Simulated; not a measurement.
The cell is CGeFF (chair-type functionalised monolayer); cell and atoms were relaxed with r2SCAN. In-plane lattice: a = 3.297 Å, b = 3.297 Å, γ = 120.0°; thickness between the outer nuclei 3.71 Å. C has 1 F at 1.41 Å; Ge has 1 F at 1.72 Å; F has 1 C at 1.41 Å; F has 1 Ge at 1.72 Å.

```yaml
crystal:
  lattice:
    - [3.29738, 0.00000, 0.00000]
    - [-1.64869, 2.85562, 0.00000]
    - [0.00000, 0.00000, 30.66227]
  atoms:
    - { symbol: C, position: [0.33333, 0.66667, 0.33493] }
    - { symbol: Ge, position: [0.66667, 0.33333, 0.31593] }
    - { symbol: F, position: [0.33333, 0.66667, 0.38094] }
    - { symbol: F, position: [0.66667, 0.33333, 0.25996] }
```
Periodic in the plane only; c spans the vacuum.

The questions ask for values computed with a PAW code on this geometry. No magnetic order. The prototype was imposed, so other structures may be more stable.

Given (12×12×1 mesh): With r2SCAN the gap is 2.17 eV and direct, at Γ.

(1) Estimate the gap with LDA on 12×12×1.

(2) How does the gap change from r2SCAN to r2SCANh (6×6×1)?

(3) What does HSE06+SOC give for the gap (6×6×1 mesh)?

(4) Order these levels by the gap that they give, smallest first.
A. r2SCAN
B. HSE06
C. LDA
D. r2SCANh
E. PBE
F. PBE0
G. r2SCAN0

(5) What do these levels agree on?

Answers

(1) The LDA gap is direct at Γ: 1.68 eV. The gap differs by -0.49 eV from r2SCAN's.

(2) r2SCANh gives a direct gap of 2.88 eV at Γ. The gap differs by +0.71 eV from r2SCAN's.

(3) With HSE06+SOC the gap is 3.07 eV and direct, at Γ. Spin-orbit coupling itself accounts for -0.031 eV. The gap differs by +0.90 eV from r2SCAN's.

(4) C (1.68 eV), E (1.86 eV), A (2.17 eV), D (2.88 eV), B (3.10 eV), F (3.83 eV), G (3.98 eV).

(5) r2SCAN covers 25 % of the step from PBE to HSE06, while HSE06 needs about 9 times r2SCAN's rough cost (on a coarser mesh). Spin-orbit coupling moves the least or the direct gap by up to 0.03 eV, so it can be left out where a tenth of an eV counts. Among these functionals the gap stays direct.

Only the levels marked +SOC include spin-orbit coupling.

For some runs the program warns that the potential is rough where the density is thin, which bears on empty states near the vacuum.

Run times: 11 timed runs behind this (inputs of 4 atoms) took 2.7 s to 4.7 min of wall time each (median 19 s), on 4 threads of Intel Xeon 6975P-C (Granite Rapids). Among them: LDA single point, 2.7 s; r2SCAN single point, 5.6 s; PBE relaxation, 17 s; PBE0 single point, 50 s; HSE06 single point, 51 s; r2SCAN0 single point, 87 s. Launch command: `dft run input.yaml --threads 4 --pin off --max-ram 5529MiB --backend cpu --events-out ev --progress --plain --runs-dir out`. The times give a sense of scale, and aren't a controlled comparison. The hosts were shared, and the program was a development build.
